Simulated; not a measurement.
A generator proposed this cell of TiSi₈Mo₃.

```cif
data_structure
_symmetry_space_group_name_H-M 'P4/mmm'
_symmetry_Int_Tables_number 123
_cell_length_a 4.7808
_cell_length_b 4.7808
_cell_length_c 8.3044
_cell_angle_alpha 90.000
_cell_angle_beta 90.000
_cell_angle_gamma 90.000
_cell_volume 189.80
loop_
_atom_site_label
_atom_site_type_symbol
_atom_site_symmetry_multiplicity
_atom_site_Wyckoff_symbol
_atom_site_fract_x
_atom_site_fract_y
_atom_site_fract_z
_atom_site_occupancy
Ti1 Ti 1 a 0.00000 0.00000 0.00000 1
Si1 Si 2 g 0.00000 0.00000 0.33300 1
Si2 Si 4 i 0.00000 0.50000 0.83300 1
Si3 Si 2 h 0.50000 0.50000 0.33300 1
Mo1 Mo 2 e 0.00000 0.50000 0.50000 1
Mo2 Mo 1 c 0.50000 0.50000 0.00000 1
```

Theory: DFT PBE, scalar-relativistic, plane waves, PAW. Plane waves to 420 eV, a k mesh through Γ of 4×4×2 on the computed 12-atom cell and Gaussian smearing (0.10 eV); no spin polarisation.

The zero of energy is the elements' standard structures at the same level; no fitted shifts are applied.

Question: How far from equilibrium is it?

Answer: The pressure is -19.4 GPa (the mean over three directions, positive in compression), the largest force is 0.55 eV/Å, and the energy is −0.31 eV/atom against the elements. The shortest distance is 2.76 Å.

Question: How much does it gain on relaxing, and where does it end?

Answer: Relaxing gains about 0.16 eV/atom (the start's value is from the coarse mesh, so the gain is rough) in 9 ionic steps and ends at −0.47 eV/atom on the finer mesh. The symmetry stays P4/mmm (No. 123). The volume per atom shrinks by 13.3 %, from 15.8 to 13.7 Å³. The shortest distance goes from 2.76 Å (Si–Si) to 2.61 Å (Si–Si). Conventional cell: a = 4.551 Å, c = 7.948 Å. Around Ti lie 10 Si at 2.63–2.64 Å and 4 Mo at 3.22 Å; Si on a site of symmetry 4mm is surrounded by 5 Si at 2.63–2.66 Å, 4 Mo at 2.64 Å, 1 Ti at 2.64 Å and 4 Si at 3.22 Å; Mo on a site of symmetry mmm is surrounded by 10 Si at 2.62–2.65 Å and 4 Mo at 3.22 Å; 3 more sites not described.

The last run used an 8×8×6 mesh (in the run's order of axes) for its 12-atom cell and Gaussian smearing of 0.10 eV. The relaxation can't lower the symmetry of the start. Symmetry constrained the relaxation, so the result can be a saddle point.

Wall-clock times with 12 atoms in the input, where recorded: PBE single point (2 runs), 18 to 60 s each; PBE cell relaxation (2 runs), 1.8 to 5 min each. They ran on one thread of Intel Xeon at 2.5 GHz (Skylake/Cascade Lake). Launch command: `dft run input.yaml --threads 1 --pin off --max-ram 2560MiB --backend cpu --events-out ev --progress --plain --runs-dir out`. This isn't a like-for-like benchmark. The hosts were shared, and the program was a development build.
